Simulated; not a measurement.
Level of theory: DFT PBE, scalar-relativistic, plane waves, PAW. All cells share a 420 eV cutoff and Γ-centred k meshes spaced about 0.3 Å⁻¹ or finer (0.25 for metals, 2π included). No spin polarisation.

All energies are static (0 K, no zero-point motion).

Two forms of GaIr₅ were relaxed alike.

A.

```cif
data_structure
_symmetry_space_group_name_H-M 'Cmmm'
_symmetry_Int_Tables_number 65
_cell_length_a 3.8852
_cell_length_b 11.7072
_cell_length_c 3.8400
_cell_angle_alpha 90.000
_cell_angle_beta 90.000
_cell_angle_gamma 90.000
_cell_volume 174.66
loop_
_atom_site_label
_atom_site_type_symbol
_atom_site_symmetry_multiplicity
_atom_site_Wyckoff_symbol
_atom_site_fract_x
_atom_site_fract_y
_atom_site_fract_z
_atom_site_occupancy
Ga1 Ga 2 a 0.00000 0.00000 0.00000 1
Ir1 Ir 4 i 0.00000 0.32868 0.00000 1
Ir2 Ir 4 j 0.50000 0.33337 0.50000 1
Ir3 Ir 2 c 0.50000 0.00000 0.50000 1
```

B.

```cif
data_structure
_symmetry_space_group_name_H-M 'P4/mmm'
_symmetry_Int_Tables_number 123
_cell_length_a 2.7633
_cell_length_b 2.7633
_cell_length_c 11.3656
_cell_angle_alpha 90.000
_cell_angle_beta 90.000
_cell_angle_gamma 90.000
_cell_volume 86.79
loop_
_atom_site_label
_atom_site_type_symbol
_atom_site_symmetry_multiplicity
_atom_site_Wyckoff_symbol
_atom_site_fract_x
_atom_site_fract_y
_atom_site_fract_z
_atom_site_occupancy
Ga1 Ga 1 c 0.50000 0.50000 0.00000 1
Ir1 Ir 2 h 0.50000 0.50000 0.33159 1
Ir2 Ir 2 g 0.00000 0.00000 0.16248 1
Ir3 Ir 1 b 0.00000 0.00000 0.50000 1
```

Problem. Which arrangement of the elements on these sites is preferred, and by what margin?

Solution. B is lower, by 13 meV/atom. The two share one framework of sites and differ in which element sits where. A has Ga and Ir ordered on fcc sites, space group Cmmm (No. 65), 14.6 Å³/atom and no gap on its mesh; B has Ga and Ir ordered on fcc sites, space group P4/mmm (No. 123), 14.5 Å³/atom and no gap. Counting all near atoms (those within 1.25 times the shortest distance at each site), A and B both have Ga 12, Ir 12. Both come from trial cells of a structure search.

The k mesh leaves some 4 meV/atom of noise in the energy of each metallic cell. Spin–orbit coupling, which can matter for Ir, is left out. Trial moments fell under 0.15 μB along the way in Cmmm and P4/mmm; another start might hold them. With atoms moved at random, A and B came back.

Wall time of the runs, where recorded: PBE single point (2 runs, 6 atoms), 5.8 to 14 s each on one thread; PBE cell relaxation (2 runs, 6 atoms), 33 to 38 s each on one thread; PBE phonon run, 13 min on 3 threads. They ran on AMD EPYC 9R45 (Zen 5). Launch command of the longest: `dft run input.yaml --threads 3 --pin off --max-ram 7680MiB --backend cpu --events-out ev --progress --plain --runs-dir out`. The times give a sense of scale, and aren't a controlled comparison. The hosts were shared with other jobs. The program was a development build.
